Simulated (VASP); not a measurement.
Write the native input for VASP 6.6.1 that does the following.

```yaml
Task: electrostatic potential
Functional: LDA
Potentials_or_basis: VASP PAW LDA potentials, release 64 (Ga_d, As)
Cutoff: 520 eV
k_mesh: 8 × 6 × 7
Occupations: gaussian, width 0.02 eV
Spin: no spin polarisation
Further_INCAR_settings: ALGO = Normal; EDIFF = 1e-06
```

The structure of GaAs lies in POSCAR:

```
GaAs                                    
1.0
    4.0351400890      0.0000000000      0.0000000000
    0.0000000000      5.7065498400      0.0000000000
    0.0000000000      0.0000000000      3.9343024308
  Ga              As            
     2     2
Direct
     0.0000000000000000    0.9984210619022491    0.0000000000000000
     0.5000000000000000    0.4984210619022491    0.5000000000000000
     0.0000000000000000    0.2515789380977509    0.5000000000000000
     0.5000000000000000    0.7515789380977509    0.0000000000000000
```

The cell was built by a generator and isn't the measured one.

One way to write it, as run:

INCAR

```
SYSTEM = GaAs
PREC     = Accurate       ! precision mode
ENCUT    = 520            ! plane-wave cutoff, eV
EDIFF    = 1E-6           ! SCF threshold, eV
ISMEAR   = 0              ! smearing method
SIGMA    = 0.02           ! smearing width, eV
LREAL    = .False.        ! projectors in reciprocal space
LASPH    = .True.         ! aspherical terms in the spheres
NELM     = 60             ! most SCF steps
ALGO     = Normal         ! electronic algorithm
ISIF     = 2              ! what is computed and relaxed
LWAVE    = .False.        ! write WAVECAR
LCHARG   = .True.         ! write CHGCAR
LVHAR    = .True.
```

KPOINTS

```
Automatic mesh
0
Gamma
  8 6 7
  0 0 0
```

Potentials or basis: VASP PAW LDA potentials, release 64 (Ga_d, As).

Command:

```bash
$ cat potpaw_LDA.64/Ga_d/POTCAR potpaw_LDA.64/As/POTCAR > POTCAR
$ mpirun -np 1 vasp_std > vasp.out
```

Results of the run:

```
Pressure               : -1.8 GPa
Largest force          : 0.004 eV/Å
Band gap on the k mesh : 0.18 eV
```

Run time: 53 s on 1 thread of Intel(R) Xeon(R) Platinum 8559C (Emerald Rapids), on a shared host, peak memory 0.27 GiB.
